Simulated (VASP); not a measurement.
# VN in VASP: relaxation of the atoms with LDA

Aim: the relaxation of the atoms of VN with LDA.

All numbers are computed with VASP 6.6.1; they aren't measurements. Logs are shortened: lines on timing, memory, paths and dates and some standing lists are left out, and cuts for length are marked.

## Step 1: The slab as given

The cell holds a slab with vacuum, 8 atoms: a = 2.861 Å, b = 2.861 Å, c = 25.842 Å, α = 90.00°, β = 90.00°, γ = 90.00°.

The cell was built by a generator and needn't be a form met in nature.

## Step 2: Relaxation of the atoms, LDA

File INCAR:

```
SYSTEM = VN
ALGO = Fast
DIPOL = 0.5 0.5 0.500
EDIFF = 1E-6
EDIFFG = -0.02
ENCUT = 520
IBRION = 2
IDIPOL = 3
ISIF = 2
ISMEAR = 1
KPAR = 2
LASPH = .True.
LCHARG = .False.
LDIPOL = .True.
LREAL = .False.
LWAVE = .False.
NELM = 120
NSW = 90
PREC = Accurate
SIGMA = 0.1
```

File KPOINTS:

```
k-points
0
Gamma
  11 11 1
  0 0 0
```

File POSCAR:

```
VN
1.0
    2.8614914700      0.0000000000      0.0000000000
    0.0000000000      2.8614914700      0.0000000000
    0.0000000000      0.0000000000     25.8419413100
V N
4 4
Selective dynamics
Direct
    0.0000000000      0.0000000000      0.3825525500  F F F
    0.5000000000      0.5000000000      0.4608508500  T T T
    0.0000000000      0.0000000000      0.5391491500  T T T
    0.5000000000      0.5000000000      0.6174474500  T T T
    0.5000000000      0.5000000000      0.3825525500  F F F
    0.0000000000      0.0000000000      0.4608508500  T T T
    0.5000000000      0.5000000000      0.5391491500  T T T
    0.0000000000      0.0000000000      0.6174474500  T T T
```

Potentials or basis: VASP PAW LDA potentials, release 64 (V_sv, N).

Command:

```sh
$ cat potpaw_LDA.64/V_sv/POTCAR potpaw_LDA.64/N/POTCAR > POTCAR
$ mpirun -np 2 vasp_std > vasp.out
```

OUTCAR:

```text
SYSTEM = VN
   EDIFF = 1E-6
   EDIFFG = -0.02
   ENCUT = 520
   IBRION = 2
   ISIF = 2
   ISMEAR = 1
   LASPH = .True.
   LREAL = .False.
   NELM = 120
   NSW = 90
   PREC = Accurate

 ion  position               nearest neighbor table
   1  0.000  0.000  0.383-   5 2.02   5 2.02   5 2.02   5 2.02   6 2.02   2 2.86   2 2.86   2 2.86
                             2 2.86
   2  0.500  0.500  0.461-   6 2.02   6 2.02   6 2.02   6 2.02   7 2.02   5 2.02   3 2.86   3 2.86
                             1 2.86   3 2.86   1 2.86   1 2.86   3 2.86   1 2.86
   3  0.000  0.000  0.539-   7 2.02   7 2.02   7 2.02   7 2.02   8 2.02   6 2.02   4 2.86   4 2.86
                             2 2.86   4 2.86   2 2.86   2 2.86   4 2.86   2 2.86
   4  0.500  0.500  0.617-   8 2.02   8 2.02   8 2.02   8 2.02   7 2.02   3 2.86   3 2.86   3 2.86
                             3 2.86
   5  0.500  0.500  0.383-   1 2.02   1 2.02   1 2.02   1 2.02   2 2.02
   6  0.000  0.000  0.461-   2 2.02   2 2.02   2 2.02   2 2.02   3 2.02   1 2.02
   7  0.500  0.500  0.539-   3 2.02   3 2.02   3 2.02   3 2.02   4 2.02   2 2.02
   8  0.000  0.000  0.617-   4 2.02   4 2.02   4 2.02   4 2.02   3 2.02

  LATTYP: Found a simple tetragonal cell.
 ALAT       =     2.8614914700
 C/A-ratio  =     9.0309342456

  Lattice vectors:

 A1 = (   2.8614914700,   0.0000000000,   0.0000000000)
 A2 = (   0.0000000000,   2.8614914700,   0.0000000000)
 A3 = (   0.0000000000,   0.0000000000,  25.8419413100)

Analysis of symmetry for initial positions (statically):
=====================================================================
 Subroutine PRICEL returns:
 Original cell was already a primitive cell.

 Routine SETGRP: Setting up the symmetry group for a
 simple tetragonal supercell.

 Subroutine GETGRP returns: Found 16 space group operations
 (whereof  8 operations were pure point group operations)
 out of a pool of 16 trial point group operations.

The static configuration has the point symmetry C_4v.
 The point group associated with its full space group is D_4h.

Analysis of symmetry for dynamics (positions and initial velocities):
=====================================================================
 Subroutine PRICEL returns:
 Original cell was already a primitive cell.

 Routine SETGRP: Setting up the symmetry group for a
 simple tetragonal supercell.

 Subroutine GETGRP returns: Found 16 space group operations
 (whereof  8 operations were pure point group operations)
 out of a pool of 16 trial point group operations.

The dynamic configuration has the point symmetry C_4v.
 The point group associated with its full space group is D_4h.

[... 158 lines left out ...]
 NGX is ok and might be reduce to    24
   NGX = 11   NGY = 11   NGZ = 97

--------------------------------------- Ionic step        1  -------------------------------------------

 number of electron      71.9999965 magnetization

 Free energy of the ion-electron system (eV)
  ---------------------------------------------------
  ext. energy  EPLUGINS =         0.00000000
  ---------------------------------------------------
  free energy    TOTEN  =       -84.33398118 eV

  energy without entropy =      -84.33818807  energy(sigma->0) =      -84.33538348

------------------------ aborting loop because EDIFF is reached ----------------------------------------

  FORCE on cell =-STRESS in cart. coord.  units (eV):
  Direction    XX          YY          ZZ          XY          YZ          ZX
  --------------------------------------------------------------------------------------
  -------------------------------------------------------------------------------------
  Total       -6.5332046     -6.5332046     -3.7346806      0.0000000      0.0000000      0.0000000
  in kB      -49.4682782    -49.4682782    -28.2783456      0.0000000      0.0000000      0.0000000
  external PRESSURE =     -42.4049673 kB  Pullay stress =       0.0000000 kB
[... 107 lines left out ...]
  FREE ENERGIE OF THE ION-ELECTRON SYSTEM (eV)
  ---------------------------------------------------
  free  energy   TOTEN  =       -84.6576297702 eV

  energy  without entropy=      -84.6574148478  energy(sigma->0) =      -84.65755813

 dipolmoment           0.000000      0.000000     -0.007085 electrons x Angstroem

 vacuum level on the upper side and lower side of the slab       (xc-potential included)        -0.024        -0.336

[... ionic steps 4 to 12 ...]

--------------------------------------- Ionic step       13  -------------------------------------------

 number of electron      71.9999970 magnetization

------------------------ aborting loop because EDIFF is reached ----------------------------------------
[... 79 lines left out ...]
--------------------------------------- Ionic step       15  -------------------------------------------

 number of electron      71.9999969 magnetization

 dipolmoment           0.000000      0.000000      0.016181 electrons x Angstroem

 Free energy of the ion-electron system (eV)
  ---------------------------------------------------
  ext. energy  EPLUGINS =         0.00000000
  ---------------------------------------------------
  free energy    TOTEN  =       -84.70019683 eV

  energy without entropy =      -84.69952584  energy(sigma->0) =      -84.69997317

 E-fermi :   1.1616     XC(G=0):  -5.2616

 val. band max:        1.1607352262   @ k =   0.2727   0.0000   0.0000
 cond. band min:       1.1871631142   @ k =   0.1818   0.1818   0.0000
 fundamental gap:      0.0264278880
 Fermi energy:         1.1616186910

 k-point     1 :       0.0000    0.0000    0.0000
  band No.  band energies     occupation
      1     -63.3419      2.00000
      2     -63.3020      2.00000
      3     -63.2474      2.00000
      4     -63.1852      2.00000
      5     -37.7981      2.00000
      6     -37.6716      2.00000
[... 955 lines left out ...]
     42       2.6215     -0.00000
     43       2.6318     -0.00000

------------------------ aborting loop because EDIFF is reached ----------------------------------------

 vacuum level on the upper side and lower side of the slab       (xc-potential included)         0.140        -0.208

  FORCE on cell =-STRESS in cart. coord.  units (eV):
  Direction    XX          YY          ZZ          XY          YZ          ZX
  --------------------------------------------------------------------------------------
  -------------------------------------------------------------------------------------
  Total       -6.5534227     -6.5534227     -0.1323018      0.0000000      0.0000000      0.0000000
  in kB      -49.6213660    -49.6213660     -1.0017662      0.0000000      0.0000000      0.0000000
  external PRESSURE =     -33.4148327 kB  Pullay stress =       0.0000000 kB
[... 23 lines left out ...]
  FREE ENERGIE OF THE ION-ELECTRON SYSTEM (eV)
  ---------------------------------------------------
  free  energy   TOTEN  =       -84.7001968319 eV

  energy  without entropy=      -84.6995258444  energy(sigma->0) =      -84.69997317

 reached required accuracy - stopping structural energy minimisation

 vacuum level on the upper side and lower side of the slab         5.273         4.919
```

OSZICAR:

```text
N       E                     dE             d eps       ncg     rms          rms(c)
DAV:   1     0.980583545284E+03    0.98058E+03   -0.43949E+04  2222   0.159E+03
DAV:   2     0.385563816870E+01   -0.97673E+03   -0.95925E+03  1975   0.504E+02
DAV:   3    -0.102832990712E+03   -0.10669E+03   -0.10535E+03  2525   0.154E+02
[... 222 lines left out ...]
       N       E                     dE             d eps       ncg     rms          rms(c)
DAV:   1    -0.847001899036E+02    0.14908E-05   -0.32961E-03  1930   0.367E-01    0.145E-02
RMM:   2    -0.847002455242E+02   -0.55621E-04   -0.12233E-04  1936   0.607E-02    0.746E-02
RMM:   3    -0.847001963157E+02    0.49209E-04   -0.15703E-05  1711   0.248E-02    0.199E-02
RMM:   4    -0.847001968319E+02   -0.51623E-06   -0.69444E-06  1452   0.133E-02
  15 F= -.84700197E+02 E0= -.84699973E+02  d E =-.116665E-03
```

CONTCAR:

```text
VN
   1.00000000000000
     2.8614914699999998    0.0000000000000000    0.0000000000000000
     0.0000000000000000    2.8614914699999998    0.0000000000000000
     0.0000000000000000    0.0000000000000000   25.8419413099999993
  V               N
     4     4
Selective dynamics
Direct
     0.0000000000000000    0.0000000000000000    0.3825525499999998   F   F   F
     0.5000000000000000    0.5000000000000000    0.4581368104976746   T   T   T
     0.0000000000000000    0.0000000000000000    0.5393047506505485   T   T   T
     0.5000000000000000    0.5000000000000000    0.6109103071581059   T   T   T
     0.5000000000000000    0.5000000000000000    0.3825525499999998   F   F   F
     0.0000000000000000    0.0000000000000000    0.4577326174201137   T   T   T
     0.5000000000000000    0.5000000000000000    0.5380835032504975   T   T   T
     0.0000000000000000    0.0000000000000000    0.6199959457735872   T   T   T

  0.00000000E+00  0.00000000E+00  0.00000000E+00
  0.00000000E+00  0.00000000E+00  0.00000000E+00
  0.00000000E+00  0.00000000E+00  0.00000000E+00
  0.00000000E+00  0.00000000E+00  0.00000000E+00
  0.00000000E+00  0.00000000E+00  0.00000000E+00
  0.00000000E+00  0.00000000E+00  0.00000000E+00
  0.00000000E+00  0.00000000E+00  0.00000000E+00
  0.00000000E+00  0.00000000E+00  0.00000000E+00
```

It took 13 min on 2 MPI ranks of Intel Xeon 6975P-C (Granite Rapids), shared host; peak memory 0.33 GiB.

What came out:

```yaml
Free_energy: -84.7002 eV
Energy_gained_by_relaxing: 45.8 meV/atom
Ionic_steps: 15
Band_gap_on_the_k_mesh: none (metal or under the smearing width)
```

Step by step:
```csv
step,energy change (eV),largest force (eV/Å),pressure (GPa)
1,0.0000,2.6594,-4.24
2,-0.3208,2.1281,-3.50
3,-0.3236,2.1760,-3.61
4,-0.3557,2.0845,-3.79
5,-0.3608,2.0220,-3.88
6,-0.3624,2.0184,-3.79
7,-0.3627,2.0146,-3.74
8,-0.3637,2.0121,-3.69
9,-0.3637,2.0103,-3.68
10,-0.3648,1.9861,-3.60
11,-0.3659,1.9410,-3.44
12,-0.3651,1.8851,-3.12
13,-0.3661,1.9127,-3.34
14,-0.3662,1.8887,-3.33
15,-0.3662,1.8951,-3.34
```

Final structure:
```yaml
crystal:
  lattice:
    - [2.86149, 0.00000, 0.00000]
    - [0.00000, 2.86149, 0.00000]
    - [0.00000, 0.00000, 25.84194]
  atoms:
    - { symbol: V, position: [0.00000, 0.00000, 0.38255] }
    - { symbol: V, position: [0.50000, 0.50000, 0.45814] }
    - { symbol: V, position: [0.00000, 0.00000, 0.53930] }
    - { symbol: V, position: [0.50000, 0.50000, 0.61091] }
    - { symbol: N, position: [0.50000, 0.50000, 0.38255] }
    - { symbol: N, position: [0.00000, 0.00000, 0.45773] }
    - { symbol: N, position: [0.50000, 0.50000, 0.53808] }
    - { symbol: N, position: [0.00000, 0.00000, 0.62000] }
```

Levels at points of the mesh, in eV from the Fermi level:
```tsv
k point	band 32	band 33	band 34	band 35	band 36	band 37	band 38	band 39	band 40	band 41
(0.00, 0.00, 0.00)	-2.69	-2.30	-2.30	-2.22	-1.68	-0.89	-0.89	-0.53	-0.38	-0.11
```

Caveat: the run has no spin polarisation. With open d or f shells a metallic result of LDA can be an artefact of self-interaction; +U or a hybrid may open a gap.
